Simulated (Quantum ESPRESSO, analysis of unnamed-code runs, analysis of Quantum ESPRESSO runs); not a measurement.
# Reproducing a measured charge-transition level: bond-centred H in GaAs (Quantum ESPRESSO), part 2 of 4

Subject: bond-centred H in GaAs. Wanted: its charge-transition level, in one set-up (PBEsol, GBRV 1.5 PBEsol, 32-site cell, PBEsol lattice, k: the single point 1/4 1/4 1/4 then 2x2x2 shifted, dielectric constants 10.9 and 12.9 (handbook)). The model is a cell of 32 host atoms with 1 H put in. The level is the Fermi energy at which two charge states have equal formation energy, after a correction for the images of the charge. A local or semilocal functional is the cheapest first rung.

Quantum ESPRESSO 7.5; PBEsol, GBRV 1.5 PBEsol, 32-site cell, PBEsol lattice, k: the single point 1/4 1/4 1/4 then 2x2x2 shifted, dielectric constants 10.9 and 12.9 (handbook).

So far: Starting point; Relaxation, charge +1.

## 3. Single point, charge +1

The relaxed structure is kept, and the final numbers are taken at the final level and k-points.

This step: Quantum ESPRESSO plane-wave DFT, PBEsol, GBRV 1.5 PBEsol potentials; single point of a defect supercell.

Input file pw.in:

```
&CONTROL
  calculation = 'scf'
  prefix = 'pwscf'
  outdir = './tmp'
  pseudo_dir = './pseudo'
  tprnfor = .true.
  disk_io = 'low'
/
&SYSTEM
  ibrav = 0
  nat = 33
  ntyp = 3
  ecutwfc = 45
  ecutrho = 360
  nbnd = 196
  occupations = 'smearing'
  smearing = 'fd'
  degauss = 0.00073499
  tot_charge = 1
  nosym = .true.
/
&ELECTRONS
  conv_thr = 3d-08
  electron_maxstep = 100
  mixing_beta = 0.5
/
ATOMIC_SPECIES
Ga    69.7230 ga_pbesol_v1.4.uspp.F.UPF
As    74.9216 as_pbesol_v1.uspp.F.UPF
H      1.0080 h_pbesol_v1.4.uspp.F.UPF
CELL_PARAMETERS angstrom
  -5.6543511318    5.6543511318   -5.6543511318
   5.6543511318    5.6543511318    5.6543511318
   5.6543511318   -5.6543511318   -5.6543511318
ATOMIC_POSITIONS crystal
Ga    -0.0000177033   -0.0007843923   -0.0002377388
Ga     0.0015915744    0.2516969258    0.7540156035
Ga     0.0531790764    0.4989062910    0.4992510522
[... 4 atom lines left out ...]
Ga     0.2493622124    0.7478455611    0.0018100749
[... 1 atom line left out ...]
Ga     0.4901167225    0.2399331820    0.2404961119
[... 4 atom lines left out ...]
Ga     0.7459875777    0.5003202749    0.7624024020
Ga     0.7464386688    0.7620103310    0.5009622876
As     0.0010754402    0.0012728493    0.7513887908
As     0.0001680545    0.2419655641    0.4997239276
As     0.0003024563    0.4994709533    0.2423983282
As     0.0007443523    0.7507071388    0.0015304490
[... 3 atom lines left out ...]
As     0.2584157260    0.7569320944    0.7573133999
[... 6 atom lines left out ...]
As     0.7100128096    0.5023296518    0.5028876526
[... 1 atom line left out ...]
H      0.8802298543    0.5208557168    0.5226781754
K_POINTS automatic
2 2 2 1 1 1
```

Input file pp_potential.in:

```
&INPUTPP
  prefix = 'pwscf'
  outdir = './tmp'
  filplot = 'potential.dat'
  plot_num = 11
/
&PLOT
  nfile = 1
  filepp(1) = 'potential.dat'
  iflag = 3
  output_format = 6
  fileout = 'potential.cube'
/
```

On the command line:

```
OMP_NUM_THREADS=1 mpirun -n 4 pw.x -nk 2 -in pw.in > pw.out
OMP_NUM_THREADS=1 mpirun -n 4 pp.x -in pp_potential.in > pp_potential.out
```

What it wrote:

```text
[banner, memory and clock lines left out]
          URL

     bravais-lattice index     =            0
     lattice parameter (alat)  =      18.5073  a.u.
     unit-cell volume          =    4879.8325 (a.u.)^3
     number of atoms/cell      =           33
     number of atomic types    =            3
     number of electrons       =       384.00
     number of Kohn-Sham states=          196
     kinetic-energy cutoff     =      45.0000  Ry
     charge density cutoff     =     360.0000  Ry
     scf convergence threshold =      3.0E-08
     mixing beta               =       0.5000
     number of iterations used =            8  plain     mixing
     Exchange-correlation= SLA  PW   PSX  PSC
                           (   1   4  10   8   0   0   0)

     celldm(1)=  18.507266  celldm(2)=   0.000000  celldm(3)=   0.000000
     celldm(4)=   0.000000  celldm(5)=   0.000000  celldm(6)=   0.000000

     crystal axes: (cart. coord. in units of alat)
               a(1) = (  -0.577350   0.577350  -0.577350 )
               a(2) = (   0.577350   0.577350   0.577350 )
               a(3) = (   0.577350  -0.577350  -0.577350 )

     reciprocal axes: (cart. coord. in units 2 pi/alat)
               b(1) = (  0.000000  0.866025 -0.866025 )
               b(2) = (  0.866025  0.866025 -0.000000 )
               b(3) = (  0.866025  0.000000 -0.866025 )

     PseudoPot. # 1 for Ga read from file:
     ga_pbesol_v1.4.uspp.F.UPF
     Pseudo is Ultrasoft + core correction, Zval = 19.0
     Generated by new atomic code, or converted to UPF format
     Using radial grid of  871 points,  6 beta functions with:
                l(1) =   0
                l(2) =   0
                l(3) =   1
                l(4) =   1
                l(5) =   2
                l(6) =   2
     Q(r) pseudized with  8 coefficients,  rinner =    1.250   1.250   1.250
                                                       1.250   1.250

     PseudoPot. # 2 for As read from file:
     as_pbesol_v1.uspp.F.UPF
     Pseudo is Ultrasoft + core correction, Zval =  5.0
     Generated by new atomic code, or converted to UPF format
     Using radial grid of  875 points,  6 beta functions with:
                l(1) =   0
                l(2) =   0
                l(3) =   1
                l(4) =   1
                l(5) =   2
                l(6) =   2
     Q(r) pseudized with  8 coefficients,  rinner =    1.300   1.300   1.300
                                                       1.300   1.300

     PseudoPot. # 3 for H  read from file:
     h_pbesol_v1.4.uspp.F.UPF
     Pseudo is Ultrasoft, Zval =  1.0
     Generated by new atomic code, or converted to UPF format
     Using radial grid of  615 points,  2 beta functions with:
                l(1) =   0
                l(2) =   0
     Q(r) pseudized with  8 coefficients,  rinner =    0.700

     atomic species   valence    mass     pseudopotential
     Ga               19.00    69.72300     Ga( 1.00)
     As                5.00    74.92160     As( 1.00)
     H                 1.00     1.00800     H ( 1.00)

     No symmetry found

   Cartesian axes

     site n.     atom                  positions (alat units)
         1        Ga     tau(   1) = (  -0.0005799  -0.0003258  -0.0003054  )
         2        Ga     tau(   2) = (   0.5797295  -0.2890949  -0.2909327  )
         3        Ga     tau(   3) = (   0.5455835   0.0305039  -0.0309020  )
         4        Ga     tau(   4) = (   0.5798476   0.2905637   0.2885186  )
         5        Ga     tau(   5) = (   0.2889167  -0.2871120  -0.5753405  )
         6        Ga     tau(   6) = (   0.2861147   0.0000235  -0.2912597  )
         7        Ga     tau(   7) = (   0.2861006   0.2908220  -0.0005397  )
         8        Ga     tau(   8) = (   0.2888445   0.5746931   0.2867544  )
         9        Ga     tau(   9) = (   0.0015722   0.0009589  -0.5761690  )
        10        Ga     tau(  10) = (  -0.0055930   0.2826440  -0.2832940  )
        11        Ga     tau(  11) = (   0.0016429   0.5754849  -0.0015293  )
        12        Ga     tau(  12) = (   0.5769631   0.2914650  -0.2919765  )
        13        Ga     tau(  13) = (  -0.2913133   0.2878348  -0.5753763  )
        14        Ga     tau(  14) = (  -0.2912679   0.5748521  -0.2884778  )
        15        Ga     tau(  15) = (   0.2983371   0.2793829  -0.5820093  )
        16        Ga     tau(  16) = (   0.2982210   0.5816727  -0.2802404  )
        17        As     tau(  17) = (   0.4339285  -0.4324587  -0.4337005  )
        18        As     tau(  18) = (   0.4281176  -0.1487198  -0.1489139  )
        19        As     tau(  19) = (   0.4281438   0.1485956   0.1482463  )
        20        As     tau(  20) = (   0.4338748   0.4329671   0.4321076  )
        21        As     tau(  21) = (   0.1440764  -0.1435882  -0.4338200  )
        22        As     tau(  22) = (   0.1444351   0.1426649  -0.1431185  )
        23        As     tau(  23) = (   0.1440181   0.4332332   0.1430904  )
        24        As     tau(  24) = (   0.7250537   0.1489762  -0.1494165  )
        25        As     tau(  25) = (  -0.1455391   0.1434586  -0.4337769  )
        26        As     tau(  26) = (  -0.1454213   0.4332469  -0.1441273  )
        27        As     tau(  27) = (   0.4372441   0.1397473  -0.4325219  )
[...]
total energy              =   -7281.53680619 Ry
     estimated scf accuracy    <       1.32594969 Ry

     iteration #  4     ecut=    45.00 Ry     beta= 0.50
     Davidson diagonalization with overlap
     ethr =  3.45E-04,  avg # of iterations =  3.2

     total energy              =   -7281.95029333 Ry
     estimated scf accuracy    <       0.04185863 Ry

     iteration #  5     ecut=    45.00 Ry     beta= 0.50
     Davidson diagonalization with overlap
     ethr =  1.09E-05,  avg # of iterations = 14.8

     total energy              =   -7281.93350655 Ry
     estimated scf accuracy    <       0.04812550 Ry

     iteration #  6     ecut=    45.00 Ry     beta= 0.50
     Davidson diagonalization with overlap
     ethr =  1.09E-05,  avg # of iterations =  3.0

     total energy              =   -7281.95170383 Ry
     estimated scf accuracy    <       0.01310899 Ry

     iteration #  7     ecut=    45.00 Ry     beta= 0.50
     Davidson diagonalization with overlap
     ethr =  3.41E-06,  avg # of iterations =  3.2

     total energy              =   -7281.95282212 Ry
     estimated scf accuracy    <       0.00098724 Ry

     iteration #  8     ecut=    45.00 Ry     beta= 0.50
     Davidson diagonalization with overlap
     ethr =  2.57E-07,  avg # of iterations =  4.0

     total energy              =   -7281.95313062 Ry
     estimated scf accuracy    <       0.00002578 Ry

     iteration #  9     ecut=    45.00 Ry     beta= 0.50
     Davidson diagonalization with overlap
     ethr =  6.71E-09,  avg # of iterations =  5.5

     total energy              =   -7281.95314789 Ry
     estimated scf accuracy    <       0.00002089 Ry

     iteration # 10     ecut=    45.00 Ry     beta= 0.50
     Davidson diagonalization with overlap
     ethr =  5.44E-09,  avg # of iterations =  2.0

     total energy              =   -7281.95315092 Ry
     estimated scf accuracy    <       0.00000176 Ry

     iteration # 11     ecut=    45.00 Ry     beta= 0.50
     Davidson diagonalization with overlap
     ethr =  4.57E-10,  avg # of iterations =  4.0

     total energy              =   -7281.95315118 Ry
     estimated scf accuracy    <       0.00000033 Ry

     iteration # 12     ecut=    45.00 Ry     beta= 0.50
     Davidson diagonalization with overlap
     ethr =  8.56E-11,  avg # of iterations =  4.8

     total energy              =   -7281.95315132 Ry
     estimated scf accuracy    <       0.00000037 Ry

     iteration # 13     ecut=    45.00 Ry     beta= 0.50
     Davidson diagonalization with overlap
     ethr =  8.56E-11,  avg # of iterations =  2.0

     total energy              =   -7281.95315135 Ry
     estimated scf accuracy    <       0.00000004 Ry

     iteration # 14     ecut=    45.00 Ry     beta= 0.50
     Davidson diagonalization with overlap
     ethr =  9.49E-12,  avg # of iterations =  4.0

     End of self-consistent calculation

          k = 0.4330 0.4330-0.4330 ( 24868 PWs)   bands (ev):

   -87.4087 -87.2950 -87.2942 -86.9777 -86.9597 -86.9587 -86.9587 -86.9582
   -86.9416 -86.9411 -86.9408 -86.9406 -86.9406 -86.9404 -86.9386 -86.9380
   -86.9377 -86.9376 -86.9355 -86.9351 -86.9350 -86.9344 -86.9339 -86.9339
   -86.9335 -86.9334 -86.9307 -86.9305 -86.9302 -86.9301 -86.9217 -86.9214
   -86.9210 -86.9157 -86.9156 -86.9153 -86.9151 -86.9149 -86.9147 -86.8955
   -86.8941 -86.8940 -86.8909 -86.8907 -86.8891 -86.8890 -86.8875 -86.8875
    -8.0140  -7.9305  -7.9275  -7.8771  -7.8743  -7.6590  -7.6482  -7.6449
    -7.6421  -7.6418  -7.6408  -7.6401  -7.6387  -7.6360  -7.6305  -7.6138
    -7.6138  -7.5854  -7.5816  -7.5774  -7.5762  -7.5462  -7.5428  -7.5348
    -7.5339  -7.5311  -7.5292  -7.5280  -7.5275  -7.5253  -7.5240  -7.5217
[...]
8.1783   8.4677   8.5885   8.5917

          k = 0.0000 0.4330 0.0000 ( 24879 PWs)   bands (ev):

[...]
8.3529   8.7687   9.0684   9.2137

          k = 0.0000 0.0000-0.4330 ( 24879 PWs)   bands (ev):

[...]
8.3543   8.7679   9.0687   9.2150

          k =-0.4330 0.0000 0.0000 ( 24879 PWs)   bands (ev):

[...]
0.9221   0.9239   1.2065   2.2459   2.3820   2.4206   2.4949   2.7698
     3.2500   3.3520   3.3710   3.7212   3.9952   4.0025   4.1440   4.3537
     4.6274   4.6506   4.6907   4.7051   4.7365   4.7436   4.7513   4.8032
     4.8051   4.8290   4.8376   4.9165   5.0001   5.1350   5.6790   5.8024
     5.8303   5.8803   5.9037   5.9417   5.9472   6.0803   6.4413   6.4800
     8.3288   8.7750   9.0627   9.2091

     the Fermi energy is     7.8021 ev

!    total energy              =   -7281.95315136 Ry
     estimated scf accuracy    <          2.7E-09 Ry
     smearing contrib. (-TS)   =       0.00000000 Ry
     internal energy E=F+TS    =   -7281.95315136 Ry

     The total energy is F=E-TS. E is the sum of the following terms:
     one-electron contribution =   -6527.40082706 Ry
     hartree contribution      =    3387.68419758 Ry
     xc contribution           =   -1269.04121420 Ry
     ewald contribution        =   -2873.19530769 Ry

     convergence has been achieved in  14 iterations

     Forces acting on atoms (cartesian axes, Ry/au):

     atom    1 type  1   force =    -0.00035635    0.00011900    0.00011291
     atom    2 type  1   force =     0.00022089    0.00082715    0.00059261
     atom    3 type  1   force =     0.00190350   -0.00178151    0.00188944
     atom    4 type  1   force =     0.00004629   -0.00076687   -0.00053688
     atom    5 type  1   force =    -0.00050404   -0.00064945   -0.00004852
     atom    6 type  1   force =     0.00065197    0.00041030    0.00064849
     atom    7 type  1   force =     0.00075935   -0.00059953   -0.00046178
     atom    8 type  1   force =    -0.00046897    0.00007301    0.00057153
     atom    9 type  1   force =     0.00011693    0.00044975    0.00025584
     atom   10 type  1   force =    -0.00004755    0.00104486   -0.00108947
[...]
atom   29 type  2   force =     0.00069074    0.00045651   -0.00039641
     atom   30 type  2   force =    -0.00052493    0.00008967    0.00027894
     atom   31 type  2   force =    -0.00012712   -0.00166823    0.00171518
     atom   32 type  2   force =    -0.00055571   -0.00039813   -0.00026204
     atom   33 type  3   force =    -0.00463711    0.00363090   -0.00354819

     Total force =     0.009783     Total SCF correction =     0.000103
```

Hardware: 4 MPI ranks of Arm Neoverse V1, shared host.

(Continued in part 3 of 4.)

[Logs are printed without paths, hosts, clocks, repeated set-up lines and the standing remarks that a program may print on its own settings, such as how far it seeks lower states.]

[Hosts, paths, dates, database ids (printed as entryN), source tags and the programs' standing remarks are cut or masked in the printed files.]

[For some hosts the program warned that the k-mesh of the response run may be too coarse for force constants and the static dielectric constant; such warnings are not shown here.]
